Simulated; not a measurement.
The cell below belongs to a search over invented structures; it isn't taken from experiment.

Input and command of a plane-wave DFT calculation:

```yaml
crystal:
  lattice:
    - [5.62027437, -0.0083592623, 0.0555628755]
    - [-0.0083592623, 5.6956363529, -0.0571923829]
    - [0.0770807573, -0.0793413255, 7.9206314213]
  atoms:
    - { symbol: Zn, position: [0.5107418679, 0.4948003355, 0.9983951281] }
    - { symbol: Zn, position: [-0.0077843706, 0.0057447863, -0.0046594461] }
    - { symbol: Se, position: [0.4987245853, 0.0043240243, 0.6446702724] }
    - { symbol: Se, position: [0.2388906479, 0.2607284574, 0.8287056473] }
    - { symbol: Se, position: [0.7463383442, 0.7388468527, 0.8235883923] }
    - { symbol: Se, position: [0.0011300447, 0.4961265115, 0.3466495897] }
    - { symbol: Se, position: [0.2633516451, 0.7399963662, 0.1795709338] }
    - { symbol: Se, position: [0.7486072355, 0.2594326662, 0.1830794825] }
basis:
  ecutwfc: 420
kpoints:
  mp_grid: { grid: [4, 4, 2] }
hamiltonian:
  xc: pbe
scf:
  occupations: { method: gaussian, width: 0.1 }
  lower_state_search: "off"
output:
  forces: true
  stress: true
  eigenvalues: true
relax:
  adjacent_minimum: "off"
  f_tol: 0.025
  max_steps: 60
  cell: { stress_tol: 0.25 }
```

```bash
dft run input.yaml --threads 1 --pin off --max-ram 2560MiB --backend cpu --events-out ev --progress --plain --runs-dir out
```

Processor: Arm Neoverse V1, 1 thread, on a host shared with other jobs.

Q: How long does it run, and how much memory does it take?

A: About 13 min, peak memory 0.59 GiB. It solves 72 bands at 20 k points (after reduction by symmetry) with about 4795 plane waves (on the last cell), in 145 SCF iterations over 17 ionic steps.
